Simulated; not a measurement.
**HRu20 slab: levels of theory**

Aim: for HRu20 slab, compare levels of theory; the runs are relaxing the atoms, phonons and single point.

Program: an electronic-structure code. Level of theory: DFT PBE, scalar-relativistic, plane waves, PAW, and further levels as typed in the inputs. These are calculated values, not measurements.

## Step 1: The structure to begin with

Symmetry: P3m1, No. 156, trigonal system. Conventional cell: a = 5.412 Å, b = 5.412 Å, c = 24.564 Å, α = 90.00°, β = 90.00°, γ = 120.00°. Ru (site symmetry m) is surrounded by 9 Ru at 2.65 to 2.71 Å. Ru (site symmetry 3m) has 9 Ru at 2.65 to 2.71 Å as nearest neighbours. Around Ru (site symmetry m) lie 12 Ru at 2.65 to 2.71 Å. Ru (site symmetry 3m) is surrounded by 12 Ru at 2.65 to 2.71 Å. Only part of the 11 independent sites is listed.

Coordinates:

```cif
data_structure
_symmetry_space_group_name_H-M 'P3m1'
_symmetry_Int_Tables_number 156
_cell_length_a 5.4120
_cell_length_b 5.4120
_cell_length_c 24.5640
_cell_angle_alpha 90.000
_cell_angle_beta 90.000
_cell_angle_gamma 120.000
_cell_volume 623.08
loop_
_atom_site_label
_atom_site_type_symbol
_atom_site_symmetry_multiplicity
_atom_site_Wyckoff_symbol
_atom_site_fract_x
_atom_site_fract_y
_atom_site_fract_z
_atom_site_occupancy
Ru1 Ru 3 d 0.66667 0.83333 0.32568 1
Ru2 Ru 1 c 0.66667 0.33333 0.32568 1
Ru3 Ru 3 d 0.83333 0.16667 0.41284 1
Ru4 Ru 1 b 0.33333 0.66667 0.41284 1
Ru5 Ru 3 d 0.66667 0.83333 0.50000 1
Ru6 Ru 1 c 0.66667 0.33333 0.50000 1
Ru7 Ru 3 d 0.83333 0.16667 0.58716 1
Ru8 Ru 1 b 0.33333 0.66667 0.58716 1
Ru9 Ru 3 d 0.66667 0.83333 0.67432 1
Ru10 Ru 1 c 0.66667 0.33333 0.67432 1
H1 H 1 a 0.00000 0.00000 0.71707 1
```

## Step 2: Relaxing the atoms: HRu20 slab, no spin

Input file input.yaml:

```yaml
crystal:
  lattice:
    - [5.412, 0.0, 0.0]
    - [2.706, 4.6869294853, 0.0]
    - [0.0, 0.0, 24.564]
  atoms:
    - { symbol: Ru, position: [0.0, 0.0, 0.3256798567] }
    - { symbol: Ru, position: [0.5, 0.0, 0.3256798567] }
    - { symbol: Ru, position: [0.0, 0.5, 0.3256798567] }
    - { symbol: Ru, position: [0.5, 0.5, 0.3256798567] }
    - { symbol: Ru, position: [-0.1666666667, 0.3333333333, 0.4128399284] }
    - { symbol: Ru, position: [0.3333333333, 0.3333333333, 0.4128399284] }
    - { symbol: Ru, position: [-0.1666666667, 0.8333333333, 0.4128399284] }
    - { symbol: Ru, position: [0.3333333333, 0.8333333333, 0.4128399284] }
    - { symbol: Ru, position: [0.0, 0.0, 0.5] }
    - { symbol: Ru, position: [0.5, 0.0, 0.5] }
    - { symbol: Ru, position: [0.0, 0.5, 0.5] }
    - { symbol: Ru, position: [0.5, 0.5, 0.5] }
    - { symbol: Ru, position: [-0.1666666667, 0.3333333333, 0.5871600716] }
    - { symbol: Ru, position: [0.3333333333, 0.3333333333, 0.5871600716] }
    - { symbol: Ru, position: [-0.1666666667, 0.8333333333, 0.5871600716] }
    - { symbol: Ru, position: [0.3333333333, 0.8333333333, 0.5871600716] }
    - { symbol: Ru, position: [0.0, 0.0, 0.6743201433] }
    - { symbol: Ru, position: [0.5, 0.0, 0.6743201433] }
    - { symbol: Ru, position: [0.0, 0.5, 0.6743201433] }
    - { symbol: Ru, position: [0.5, 0.5, 0.6743201433] }
    - { symbol: H, position: [0.1666666667, 0.1666666667, 0.7170656245] }
scf:
  occupations: { method: gaussian, width: 0.1 }
output:
  forces: true
  write_density: true
  write_potential: true
  elf: true
  volumetric_format: npy
hamiltonian:
  xc: pbe
kpoints:
  mp_grid: { grid: [8, 8, 1] }
efield:
  axis: 3
  dipole_correction: true
relax:
  f_tol: 0.005
  max_steps: 80
  constraints: [{ sites: [0, 1, 2, 3, 4, 5, 6, 7, 8, 9, 10, 11] }]
  escape_saddle: false
```

Run with:

```console
$ dft run input.yaml --threads 4 --pin off --max-ram 12288MiB --backend cpu --events-out ev --progress --plain --runs-dir out
```

The program printed:

```text
Warning: RAYON_NUM_THREADS=4 ignored (pool sized by the plan → 4); use --threads N
Engine: dft, aarch64-unknown-linux-gnu
Pseudopotentials: kind: paw
Pseudopotential: Ru, paw, valence charge 16, recommended cutoff 420 eV (normal), Ru.paw
Pseudopotential: H, paw, valence charge 1, recommended cutoff 420 eV (normal), H.paw
Functional definition: PBE
  parameter kappa = 0.804
  parameter beta = 0.06672455060314922
  exchange = pbe_x(kappa = kappa, mu = beta*pi^2/3)
  correlation = pbe_c(beta = beta)
Crystal: 21 atoms, lattice volume = 623.082 Å³
Basis set: ecut = 420 eV, 12125 PW (Γ), exchange–correlation on 80×80×360 points (8 copies of the dense FFT grid, shifted against one another)
Bands: 193, of which v1, the nominal top of the filled ones, is band 161 counted from 1 (160 counted from 0)
Symmetry: 6 space group operations
Space group: P3m1 (ITA 156), of the structure as read, at distance tolerance 8.5e-5 Å
k-points: 10 of 64 (time reversal used)
Non-local potential: Ru, projectors of the file, l = 0: 3, l = 1: 2, l = 2: 2, l = 3: 1
Non-local potential: H, projectors of the file, l = 0: 2, l = 1: 1
PAW form: soft (Blöchl's): semilocal exchange-correlation on the pseudo side does not see the compensation charge
PAW one-centre angular grid: Ru, 590 points (default); XC on 64 Gauss nodes
PAW one-centre angular grid: H, 110 points (default); XC on 64 Gauss nodes
Initial density: superposition of atomic densities (neutral atoms: chi_scale 0, normalization atom), corrected by the library's trained network
Initial wavefunctions: pseudopotential atomic-orbital guess
Functional: x = pbe(κ = 0.804, μ = 0.2195149727645171), c = pbe(β = 0.06672455060314922)
SCF iter   1: F=—  HF=-117581.838528 eV  |F-HF|=—  |Δ(HF+E_count)|=         —  Δρ=1.10e-2  dr2=8.40e0  ethr=1.77e-3  p=0.006 e·Å  D=1.81e-3 V/Å  ΔV_dip=-0.04 eV  dr2_dipole=2.47e0  V_vac-E_F(+/−)=4.61/4.66 eV  ⟨swp⟩=6.9  Hψ=7636  notcnv=0  defer=2
efield: sawtooth ramp at fractional position 0.9714 (placed from the atoms, in the widest stretch of the axis that holds none; the zero of the levels goes with the place), width 0.1000; the density the first Hamiltonian is built on has a dipole p = 0.006 e·Å; the dipole correction subtracts the counter field D = 1.81e-3 V/Å, which shifts the + side's vacuum level by -0.04 eV against the − side's; the planar-averaged density in the ramp window peaks in size at 6.6e-5 e/Å³
preconditioner: auto → LDOS  [metal: Δε(μ)=0.013 eV  Ē_g=4.450 eV  σ=0.100 eV  W_gap=0.08  n_scr=138 (ndim 8)  ℏωp=18.9 eV  f_vac=0.505  D(μ)=25.00/eV (n_scr^D=218)  β→1.0]
SCF iter   2: F=—  HF=-117581.757073 eV  |F-HF|=—  |Δ(HF+E_count)|=   8.15e-2  Δρ=3.46e-3  dr2=8.93e-2  ethr=1.77e-3  p=-0.009 e·Å  D=-2.54e-3 V/Å  ΔV_dip=0.06 eV  dr2_dipole=6.66e-4  V_vac-E_F(+/−)=4.97/4.90 eV  ⟨swp⟩=1.0  Hψ=2220  notcnv=0  defer=8
SCF iter   3: F=—  HF=-117581.754802 eV  |F-HF|=—  |Δ(HF+E_count)|=   2.27e-3  Δρ=1.62e-3  dr2=4.16e-2  ethr=2.78e-5  p=-0.005 e·Å  D=-1.35e-3 V/Å  ΔV_dip=0.03 eV  dr2_dipole=2.18e-3  V_vac-E_F(+/−)=5.00/4.97 eV  ⟨swp⟩=3.4  Hψ=3846  notcnv=0  defer=33
SCF iter   4: F=—  HF=-117581.751834 eV  |F-HF|=—  |Δ(HF+E_count)|=   2.97e-3  Δρ=3.83e-4  dr2=2.16e-3  ethr=1.30e-5  p=-0.005 e·Å  D=-1.58e-3 V/Å  ΔV_dip=0.04 eV  dr2_dipole=3.28e-4  V_vac-E_F(+/−)=5.01/4.97 eV  ⟨swp⟩=2.0  Hψ=2486  notcnv=0  defer=33
SCF iter   5: F=—  HF=-117581.751662 eV  |F-HF|=—  |Δ(HF+E_count)|=   1.72e-4  Δρ=8.21e-5  dr2=1.30e-4  ethr=6.72e-7  p=-0.005 e·Å  D=-1.38e-3 V/Å  ΔV_dip=0.03 eV  dr2_dipole=2.25e-5  V_vac-E_F(+/−)=5.02/4.98 eV  ⟨swp⟩=2.4  Hψ=2743  notcnv=0  defer=33
SCF iter   6: F=—  HF=-117581.752394 eV  |F-HF|=—  |Δ(HF+E_count)|=   7.32e-4  Δρ=3.50e-5  dr2=2.08e-5  ethr=4.05e-8  p=-0.004 e·Å  D=-1.29e-3 V/Å  ΔV_dip=0.03 eV  dr2_dipole=5.25e-7  V_vac-E_F(+/−)=5.02/4.99 eV  ⟨swp⟩=2.9  Hψ=3158  notcnv=0  defer=12
SCF iter   7: F=—  HF=-117581.752396 eV  |F-HF|=—  |Δ(HF+E_count)|=   2.01e-6  Δρ=1.24e-5  dr2=2.42e-6  ethr=6.48e-9  p=-0.004 e·Å  D=-1.18e-3 V/Å  ΔV_dip=0.03 eV  dr2_dipole=5.57e-8  V_vac-E_F(+/−)=5.02/4.99 eV  ⟨swp⟩=2.4  Hψ=2871  notcnv=0  defer=12
SCF iter   8: F=-117581.752397 eV  HF=-117581.752397 eV  |F-HF|=4.39e-7  |Δ(HF+E_count)|=   3.92e-7  Δρ=5.88e-6  dr2=4.95e-7  ethr=1.95e-10  p=-0.004 e·Å  D=-1.12e-3 V/Å  ΔV_dip=0.03 eV  dr2_dipole=1.47e-8  V_vac-E_F(+/−)=5.02/4.99 eV  ⟨swp⟩=12.0  Hψ=16143  notcnv=0
SCF 1 converged in 8 iterations: F = -117581.752397 eV  dr2 = 4.95e-7
relax step   1: F+E_penalty+E_count = -117581.75239710 eV  Δ(F+E_penalty+E_count) = +0.000e0 eV  max|allowed force component| = 6.878e-1 eV/Å  Δτ_max = 0.0000 Å  (8 SCF iters, dr2 threshold 6.25e-7 eV, accepted)
[... 13 lines left out ...]
relax step   2: F+E_penalty+E_count = -117581.80222923 eV  Δ(F+E_penalty+E_count) = -4.983e-2 eV  max|allowed force component| = 4.440e-1 eV/Å  Δτ_max = 0.0844 Å  (6 SCF iters, dr2 threshold 2.96e-5 eV, accepted)
[... 10 lines left out ...]
relax step   3: F+E_penalty+E_count = -117581.81975757 eV  Δ(F+E_penalty+E_count) = -1.753e-2 eV  max|allowed force component| = 4.000e-2 eV/Å  Δτ_max = 0.0391 Å  (6 SCF iters, dr2 threshold 1.23e-5 eV, accepted)
[... 8 lines left out ...]
relax step   4: F+E_penalty+E_count = -117581.81991924 eV  Δ(F+E_penalty+E_count) = -1.617e-4 eV  max|allowed force component| = 1.506e-2 eV/Å  Δτ_max = 0.0056 Å  (5 SCF iters, dr2 threshold 1.00e-7 eV, accepted)
[... 9 lines left out ...]
relax step   5: F+E_penalty+E_count = -117581.81996212 eV  Δ(F+E_penalty+E_count) = -4.288e-5 eV  max|allowed force component| = 3.858e-3 eV/Å  Δτ_max = 0.0033 Å  (6 SCF iters, accepted)
NSCF: frozen V_eff on 10 k-points
the band table was solved once a step of the walk had ended and its energy, with any forces and stress, was formed, with the checks that follow a solve (8423 applications of the Hamiltonian). They found nothing against the state; the energy, forces and stress were not computed again (output.eigenvalues in the input reference)
WARN: The output density's exchange-correlation potential varies sharply where the density is thin. Do not read a vacuum level from v_tot or v_xc, or from such a field of the output density. On a cell that repeats whose density bears no net charge and no dipole along the vacuum's axis use v_es (v_loc + v_h of the components); under efield.dipole_correction with no amplitude use v_es + v_field, which holds any external_charges[].barrier, or the levels of the report's work_function block, which leave it out; under a non-zero efield.amplitude the vacuum is tilted and has no level; on a cell that repeats and bears such a dipole with no correction it is tilted too, and efield.dipole_correction with no amplitude gives each side of its ramp a level where efield: is served; in a cell that repeats whose density bears a net charge (total_charge, or a fill off its count) it is curved and has none; of a slab under crystal.periodic whose density bears no net charge use v_es, which has a level on each side, short of where the two are joined; of another it falls or rises all the way out and has none; of a slab beside external_charges read slab_vacuum_level instead, which it has where they leave it neutral. The grid or the basis barely resolves most such structure, and the values can differ between equally converged runs; as a rule a tighter scf.convergence.dr2_threshold does not remove it. Where the density itself ripples (under the LDA too) a higher basis.ecutwfc lessens it. The files hold the spikes' plane waves up to the density's cutoff. Files: v_tot_of_output_density and the like, and their columns of v_z.tsv (output.write_potential); v_xc_of_output_density and the like, and their columns of v_comp_z.tsv (output.write_potential_components). Measured: with its Gaussian average of σ = 0.25 Å subtracted twice, the exchange-correlation potential is over 0.1 eV at 6 of the grid points where the equally averaged density (valence and model cores) is under 1e-3 e/Å³, and 0.123 eV at the most among them, at an averaged density of 1.1e-8 e/Å³. See output.write_potential in the manual, Limitations
SCF converged after 6 iterations
Free energy (F): -117581.819962 eV
Harris-Foulkes:  -117581.819962 eV  (|F-HF|=7.26e-9)
Internal energy: -117581.690630 eV  (E = F + TS)
E sigma→0 (E₀):  -117581.755296 eV
Entropy (-TS):   -0.129332 eV (-6.159 meV/atom)
Fermi energy:    7.527041 eV
Dipole field:    D = 0.000716 V/Å  (p = 0.002464 e·Å, saw-weighted, corrected)
Work function:   Φ+ = 4.9836 eV   Φ− = 5.0012 eV
Levels:          The Fermi level and band energies are counted from a zero that moves with the ramp; work functions are not
--- Per-component energies (eV) ---
  E_band       = -6137.179282
  E_kinetic    = 10283.820192
  E_local      = -512875.225288  (includes V_loc(G=0)·N_el)
  E_nonlocal   = 6869.361664
  E_hartree    = 249401.475790
  E_xc         = -3808.743825
  E_vxc        = -4780.563578  (∫ρ·V_xc dr)
  E_paw        = -69217.312733  (= ΣΔE_a)
  E_vpaw       = -4437.626534  (= ΣTr[D̂ρ^β])
  E_aug_tail   = -0.005000  (compensation charges beyond the density's cutoff)
  E_efield     = 0.000001  (sawtooth field / dipole correction)
  E_vefield    = 0.117241  (∫n·V_field dr)
  E_ewald      = 201764.938570
  E_smearing   = -0.129332  (= −TS)
  E_closure    = -0.000000  (closes the sum)
  Σ components = -117581.819962   (vs F -117581.819962, Δ=0.00e0)
--- Forces (eV/Å), atoms counted from 1 ---
  atom   1  Ru    -0.01282385    -0.00740386     0.57456954
  atom   2  Ru     0.01282385    -0.00740386     0.57456954
  atom   3  Ru     0.00000000     0.01480771     0.57456954
  atom   4  Ru     0.00000000    -0.00000000     0.61831267
  atom   5  Ru     0.02713597    -0.01566696    -0.65832087
  atom   6  Ru    -0.02713597    -0.01566696    -0.65832087
  atom   7  Ru    -0.00000000     0.00000000    -0.70327532
  atom   8  Ru    -0.00000000     0.03133392    -0.65832087
  atom   9  Ru     0.01541628     0.00890060     0.04334936
  atom  10  Ru    -0.01541628     0.00890060     0.04334936
  atom  11  Ru     0.00000000    -0.01780119     0.04334936
  atom  12  Ru     0.00000000     0.00000000     0.20273879
  atom  13  Ru     0.00050931    -0.00029405    -0.00312833
  atom  14  Ru    -0.00050931    -0.00029405    -0.00312833
  atom  15  Ru     0.00000000    -0.00000000     0.00092589
  atom  16  Ru    -0.00000000     0.00058810    -0.00312833
  atom  17  Ru    -0.00248333    -0.00143375     0.00148243
  atom  18  Ru     0.00248333    -0.00143375     0.00148243
  atom  19  Ru    -0.00000000     0.00286750     0.00148243
  atom  20  Ru     0.00000000    -0.00000000     0.00385758
  atom  21  H      0.00000000     0.00000000     0.00357398
  max |Σ_I F_I| component: 9.98e-6 eV/Å
--- Band table (eV; the first three rows and the last of 10) ---
  k-point 0: bands = ["-65.6720", "-65.6382", "-65.5527", "-65.5527", "-65.5206", "-65.5194", "-65.5194", "-65.4908", "-65.4655", "-65.4003", "-65.4003", "-65.3911", "-65.2609", "-65.1718", "-65.1718", "-65.1617", "-65.1344", "-65.0640", "-65.0640", "-65.0558", "-36.0680", "-36.0570", "-36.0539", "-36.0539", "-36.0224", "-36.0167", "-36.0167", "-35.9210", "-35.9159", "-35.9159", "-35.8122", "-35.7565", "-35.7459", "-35.7459", "-35.6168", "-35.5973", "-35.5973", "-35.4587", "-35.4531", "-35.4531", "-35.4483", "-35.4338", "-35.4338", "-35.3918", "-35.3873", "-35.3873", "-35.3748", "-35.3241", "-35.3241", "-35.3078", "-35.2539", "-35.2539", "-35.2436", "-35.2259", "-35.2259", "-35.2050", "-35.2035", "-35.2035", "-35.1947", "-35.1947", "-35.1063", "-35.1063", "-35.0815", "-35.0596", "-35.0496", "-35.0496", "-35.0234", "-35.0234", "-35.0134", "-35.0120", "-35.0120", "-34.9801", "-34.9703", "-34.9018", "-34.8999", "-34.8999", "-34.8299", "-34.8299", "-34.7327", "-34.7327", "-0.2018", "0.4003", "1.0266", "1.4037", "1.4424", "1.4424", "1.4436", "1.4603", "1.4603", "1.4699", "1.4975", "1.4975", "1.5009", "1.8589", "1.8891", "1.9047", "1.9047", "2.0894", "2.3894", "2.3894", "2.5314", "2.6401", "2.6401", "3.0165", "3.0792", "3.0792", "3.2934", "3.3499", "3.3499", "3.7378", "3.8577", "3.8577", "4.4615", "4.7203", "4.7203", "4.7416", "4.7416", "4.7562", "4.7564", "4.7564", "4.8556", "4.8812", "4.9339", "4.9339", "5.0668", "5.0668", "5.1559", "5.3597", "5.3597", "5.5066", "5.5066", "5.5204", "5.5370", "5.6270", "5.6270", "6.0054", "6.0054", "6.0273", "6.3989", "6.5528", "6.5528", "6.6461", "6.6461", "6.6663", "6.6663", "6.6671", "6.7776", "6.7776", "6.7985", "7.3203", "7.3227", "7.3227", "8.0348", "8.0348", "8.0772", "8.0838", "8.1302", "8.1302", "8.2024", "8.2024", "8.2984", "8.4781", "8.4781", "8.5898", "8.5898", "8.6251", "8.6859", "8.6859", "8.9473", "8.9763", "8.9763", "8.9766", "8.9807", "8.9807", "9.0975", "9.1084", "9.1084", "9.2697", "9.2743", "9.2743", "9.4494", "9.4494", "9.4729", "9.5626", "9.5645", "9.5645", "9.7375", "9.9657", "9.9657", "10.2459", "10.5438", "10.5438", "11.0649"]
[... 3 lines left out ...]
--- Relaxed structure (5 steps of the walk, 5 accepted, 0 SCFs on fresh bases) ---
  F+E_penalty+E_count = -117581.81996212 eV   max|allowed force component| = 3.858e-3 eV/Å
  atoms:
    - { symbol: Ru, position: [-1.189524669264319e-17, -1.189524669264319e-17, 0.32567985670000005] }
    - { symbol: Ru, position: [0.5, -1.189524669264319e-17, 0.32567985670000005] }
    - { symbol: Ru, position: [0.0, 0.5, 0.32567985670000005] }
    - { symbol: Ru, position: [0.5, 0.5, 0.32567985670000005] }
    - { symbol: Ru, position: [-0.16666666666666669, 0.3333333333333333, 0.41283992840000006] }
    - { symbol: Ru, position: [0.33333333333333337, 0.3333333333333333, 0.41283992840000006] }
    - { symbol: Ru, position: [-0.1666666666666667, 0.8333333333333334, 0.41283992840000006] }
    - { symbol: Ru, position: [0.3333333333333333, 0.8333333333333334, 0.41283992840000006] }
    - { symbol: Ru, position: [-1.189524669264319e-17, -1.189524669264319e-17, 0.5] }
    - { symbol: Ru, position: [0.5, -1.189524669264319e-17, 0.5] }
    - { symbol: Ru, position: [0.0, 0.5, 0.5] }
    - { symbol: Ru, position: [0.5, 0.5, 0.5] }
    - { symbol: Ru, position: [-0.16673640202480916, 0.33336820101240455, 0.5883623324861914] }
    - { symbol: Ru, position: [0.3333682010124045, 0.33336820101240455, 0.5883623324861914] }
    - { symbol: Ru, position: [-0.1666666666666667, 0.8333333333333334, 0.5869346101547477] }
    - { symbol: Ru, position: [0.33336820101240455, 0.8332635979751909, 0.5883623324861914] }
    - { symbol: Ru, position: [-0.0017748899302934156, -0.0017748899302934141, 0.6732873785405753] }
    - { symbol: Ru, position: [0.5035497798605869, -0.0017748899302934145, 0.6732873785405753] }
    - { symbol: Ru, position: [-0.001774889930293344, 0.5035497798605867, 0.6732873785405753] }
    - { symbol: Ru, position: [0.5, 0.5, 0.6724778544039915] }
    - { symbol: H, position: [0.16666666666666669, 0.16666666666666666, 0.7163215303009989] }
```

It took 2.4 min on 4 threads of Arm Neoverse V2, shared host; peak memory 3.1 GiB.

Relaxation path:

| step | E - E(step 1) (eV/cell) | largest force component (eV/Å) |
| --- | --- | --- |
| 1 | 0.0000 | 0.6878 |
| 2 | -0.0498 | 0.4440 |
| 3 | -0.0674 | 0.0400 |
| 4 | -0.0675 | 0.0151 |
| 5 | -0.0676 | 0.0039 |

Step 1 is the start.

The cell repeats along c, and a dipole correction in the vacuum removes the field between the copies.

Atoms 1, 2, 3, 4, 5, 6, 7, 8, 9, 10, 11, 12 (counted from 1; the input counts from 0) are held at their places.

Density in a lattice plane of the grid's cell (edges 5.41 and 24.56 Å, at 0.500 of the third edge), which holds Ru.

Ten even steps from '0' (0.00 e/Å³) to '9' (10.05 e/Å³):
```
000000
000000
000000
000000
000000
300300
500500
000000
000000
911911
000000
000000
400400
400400
000000
000000
000000
000000
000000
000000
```
Columns run along the first of these edges and rows up along the second, over one cell in 6 and 20 even steps from the bottom left corner. Atoms in the plane (fractional): Ru at (0.00, 0.33), Ru at (0.50, 0.33), Ru at (0.00, 0.50), Ru at (0.50, 0.50), Ru at (1.00, 0.67), Ru at (0.50, 0.67).

ELF in the same plane.

Values, 12 rows by 6 columns:
```
0.00 0.00 0.00 0.00 0.00 0.00
0.00 0.00 0.00 0.00 0.00 0.00
0.07 0.11 0.10 0.05 0.10 0.11
0.29 0.34 0.34 0.27 0.34 0.34
0.29 0.34 0.35 0.29 0.35 0.34
0.20 0.36 0.36 0.20 0.36 0.36
0.29 0.35 0.35 0.29 0.35 0.35
0.33 0.34 0.34 0.33 0.34 0.34
0.06 0.13 0.13 0.06 0.13 0.13
0.00 0.00 0.00 0.00 0.00 0.00
0.00 0.00 0.00 0.00 0.00 0.00
0.00 0.00 0.00 0.00 0.00 0.00
```
Columns run along the first of these edges and rows up along the second, over one cell in 6 and 12 even steps from the bottom left corner. Atoms in the plane (fractional): Ru at (0.00, 0.33), Ru at (0.50, 0.33), Ru at (0.00, 0.50), Ru at (0.50, 0.50), Ru at (1.00, 0.67), Ru at (0.50, 0.67).

Both are smooth fields of the valence electrons: close to the nuclei they are not physical.

Outside the cores ELF peaks at 1.00 at H.

(Part 1 of 2 ends here.)
